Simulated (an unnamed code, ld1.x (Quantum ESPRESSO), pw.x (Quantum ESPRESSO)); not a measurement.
## Equation-of-state test of one ultrasoft potential (titanium)

```
Element                 : titanium
Generator               : ld1.x (Quantum ESPRESSO) 7.5
Type                    : ultrasoft
Functional              : LDA (PW92)
Relativity              : scalar-relativistic
Frozen core             : [Ar]
Valence charge          : 4
Reference configuration : 3d1 4s0 4p0 (charge +3)
Partial waves           : 4s (bound, empty): rcut 1.50, rcutus 1.80 bohr; 4s channel at 0.1 Ry: rcut 1.50, rcutus 1.80 bohr; 4p (bound, empty): rcut 2.10, rcutus 2.70 bohr; 4p channel at -1.15 Ry: rcut 2.10, rcutus 2.70 bohr; 3d (bound): rcut 2.05, rcutus 2.35 bohr; 3d channel at -2.2 Ry: rcut 2.05, rcutus 2.35 bohr
Local potential         : all-electron potential smoothed inside 2.05 bohr (lloc = -2)
Core correction         : none
Augmentation charge     : PSQ, radius 1.10 bohr
```

Crystal test: fcc Ti in pw.x 7.5, no spin, 14³ k-points, Fermi–Dirac smearing 0.01 Ry, cutoffs 40/500 Ry. The lattice is a test structure that the element need not adopt, and mesh and smearing are coarse.

pw.x input:

```
&control
  calculation='scf', prefix='x', pseudo_dir='./', outdir='./tmp', tstress=.true., disk_io='none'
/
&system
  ibrav=0, nat=1, ntyp=1, ecutwfc=40, ecutrho=500, nbnd=9,
  occupations='smearing', smearing='fd', degauss=0.01
/
&electrons
  conv_thr=1e-09, mixing_beta=0.4, electron_maxstep=70
/
ATOMIC_SPECIES
Ti 1.0 Ti.UPF
CELL_PARAMETERS angstrom
  0.00000000 2.00365996 2.00365996
  2.00365996 0.00000000 2.00365996
  2.00365996 2.00365996 0.00000000
ATOMIC_POSITIONS crystal
Ti 0.0000 0.0000 0.0000
K_POINTS automatic
14 14 14 0 0 0
```

```bash
pw.x < Ti.scf.in > Ti.scf.out
```

Question: How does the run end?

Answer: Failed (cdiaghg: S matrix not positive definite). The atomic test gives a lowest overlap eigenvalue of -0.01 in the s channel. The ghost test of this file was not conclusive. Its overlap operator is not positive definite. Atomic configuration tests: test run stopped at test 7 of 9 (negative rho), 5 before it not solved. The log shows:

```
Message from routine setup:
     using ibrav=0 with symmetry is DISCOURAGED, use correct ibrav instead
     lattice parameter (alat)  =       5.3547  a.u.
     unit-cell volume          =     108.5672 (a.u.)^3
     number of electrons       =         4.00
     number of Kohn-Sham states=            9
     kinetic-energy cutoff     =      40.0000  Ry
     charge density cutoff     =     500.0000  Ry
     scf convergence threshold =      1.0E-09
     Exchange-correlation= PW
     number of k points=   104  Fermi-Dirac smearing, width (Ry)=  0.0100
     iteration #  1     ecut=    40.00 Ry     beta= 0.40
     Error in routine cdiaghg (22):
     S matrix not positive definite
```
